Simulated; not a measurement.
# C started on an Al site next to Al started in the widest void in zincblende AlN, 65 atoms, charge −1

All numbers come from an electronic-structure code (PAW, plane waves, no spin–orbit coupling) at the single k point (¼, ¼, ¼) without its symmetry partners. The atoms were relaxed with PBEsol in a fixed cell; other functionals are single points on those atoms unless said otherwise. The valence top and gap of the host come from its small cell on a dense mesh, with the band extrema sought between the mesh points, lined up by the mean potential, PBEsol gap 3.19 eV, HSE06 gap 4.55 eV. The charge correction uses an assumed dielectric constant of 8.5.

Cell: a = 8.755 Å, b = 8.755 Å, c = 8.755 Å, α = 90.00°, β = 90.00°, γ = 90.00°.

Nearest atoms after relaxation, from the placed atom (for vacancies from the middle of the vacant sites): N at 1.37 Å, Al at 1.83 Å, Al at 1.97 Å, Al at 1.97 Å, N at 2.64 Å, N at 2.79 Å, N at 2.79 Å, Al at 2.81 Å.

Chemical potentials μ are those of reference phases of the elements at zero temperature by the same functional (the usual solids, diamond for C, grey Sn, and the molecules H2, N2, O2, F2, Cl2, Br2 and S8).

```csv
functional,E(defect) − E(host) − Σ nμ + q·E_VBM (eV),monopole (eV),alignment (eV),formation energy at E_F = VBM (eV),moment (μB),"wall time, shared host"
PBEsol,9.62,0.27,-0.07,9.82,1.0,2.3 min on 7 threads of Neoverse-V2 (relaxation)
HSE06,10.76,0.27,-0.07,10.96,1.0,3.7 min on 7 threads of Neoverse-V2
```

**Question.** How does the monopole term follow by hand for this cubic cell?

**Answer.** q²·α·e²/(4πε₀)/(2εL) with the Madelung constant α = 2.837 and e²/4πε₀ = 14.40 eV·Å: 1 × 2.837 × 14.40 / (2 × 8.5 × 8.755) = 0.27 eV.

HSE06 one-electron levels near the gap (the ten most localised at most), from the host's valence top, not corrected for the charge's images:

```
level (eV)  spin  filling  atoms sharing it  element of the atom with most weight
     -0.29    up     1.00              33.8                                spread
     -0.27  down     1.00              34.8                                spread
     -0.26    up     1.00              35.9                                spread
     -0.25  down     1.00              35.6                                spread
     -0.14    up     1.00              36.7                                spread
      0.35    up     1.00               9.3                                     N
      0.60  down     1.00               8.9                                     N
      2.69    up     1.00               4.4                                     C
      2.84    up     1.00               5.9                                     C
      3.08  down     1.00               6.3                                     C
```

All elements are taken at their own reference at once; growth conditions shift these energies, within the limits that competing phases set.

One k point and a cell of this size can leave errors of several tenths of an eV in such numbers.
